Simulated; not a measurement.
**Mg3CdF8 (fluorite sites, Cmmm) by several functionals**

All numbers come from a plane-wave code. Note: simulated data, non-magnetic, for a generated structure that need not be the stable one.

The cell is Mg3CdF8 on the sites of the fluorite structure (relaxed group Cmmm); cell and atoms were relaxed with r2SCAN. It is orthorhombic, Cmmm (No. 65); a = 7.124 Å, b = 10.160 Å, c = 3.565 Å in the conventional setting, 10.75 Å³ an atom. Mg has 8 F at 2.10–2.21 Å; F has 3 Mg at 2.14–2.17 Å and 1 Cd at 2.28 Å; Mg has 8 F at 2.14–2.16 Å; F has 2 Mg at 2.10 Å and 2 Cd at 2.28 Å; F has 4 Mg at 2.16–2.21 Å; Cd has 8 F at 2.28 Å.

```yaml
crystal:
  lattice:
    - [3.56220, -5.07997, 0.00000]
    - [3.56220, 5.07997, 0.00000]
    - [0.00000, 0.00000, 3.56539]
  atoms:
    - { symbol: Mg, position: [0.00000, 0.50000, 0.00000] }
    - { symbol: F, position: [0.39155, 0.13303, 0.50000] }
    - { symbol: F, position: [0.13303, 0.39155, 0.50000] }
    - { symbol: Mg, position: [0.50000, 0.50000, 0.50000] }
    - { symbol: F, position: [0.86027, 0.13973, 0.00000] }
    - { symbol: F, position: [0.62052, 0.37948, 0.00000] }
    - { symbol: Cd, position: [0.00000, 0.00000, 0.50000] }
    - { symbol: F, position: [0.37948, 0.62052, 0.00000] }
    - { symbol: F, position: [0.13973, 0.86027, 0.00000] }
    - { symbol: Mg, position: [0.50000, 0.00000, 0.00000] }
    - { symbol: F, position: [0.86697, 0.60845, 0.50000] }
    - { symbol: F, position: [0.60845, 0.86697, 0.50000] }
```

Band edges at fixed r2SCAN geometry:
```tsv
level	k mesh	gap (eV)	kind	edges	least direct gap (eV)
PBE	4×4×8	4.86	indirect	Z–A₀ (0.80) → Γ	4.95
PBE+SOC	4×4×8	4.86	indirect	Z–A₀ (0.75) → Γ	4.95
r2SCAN	4×4×8	5.60	indirect	Z–A₀ (0.75) → Γ	5.70
HSE06	4×4×4	7.03	indirect	Z–A₀ (0.75) → Γ	7.12
PBE0	4×4×4	7.79	indirect	Z–A₀ (0.75) → Γ	7.89
```
PBE: smearing of 0.02 eV; the others have fixed occupations.
Wave cutoffs: 420 eV, 500 eV (r2SCAN).
Points off the special ones are mesh points or PBE's searched band edges, reused at the other levels.

With HSE06 the valence top lies at Z–A₀ (0.75 of the way from Z) and the conduction bottom at Γ, 7.03 eV higher; the smallest vertical gap, at Γ, is 7.12 eV. Spin-orbit coupling changes the PBE gap by -0.005 eV, to 4.86 eV.

r2SCAN covers 34 % of the step from PBE to HSE06. For gaps to 0.1 eV, spin-orbit coupling (up to 0.01 eV here) can be left out. All these functionals give a gap of the same kind, indirect.

Only the levels marked +SOC include spin-orbit coupling.

The meshes of the hybrids are coarse, so their gaps aren't converged to the digits shown.

Run times: 7 timed runs behind this (inputs of 12 atoms) needed 4.2 to 48 s of wall time each (median 8.5 s), on one NVIDIA H100 GPU, with 2 threads of AMD EPYC 7R13 (Zen 3). Of these: r2SCAN single point, 4.2 s; PBE band structure, 4.6 s; r2SCAN relaxation, 5.7 s; PBE relaxation, 10 s; HSE06 single point, 46 s; PBE0 single point, 48 s. Each time covers all that its run computed. The hosts were shared, so the times are rough. The program was a development build.
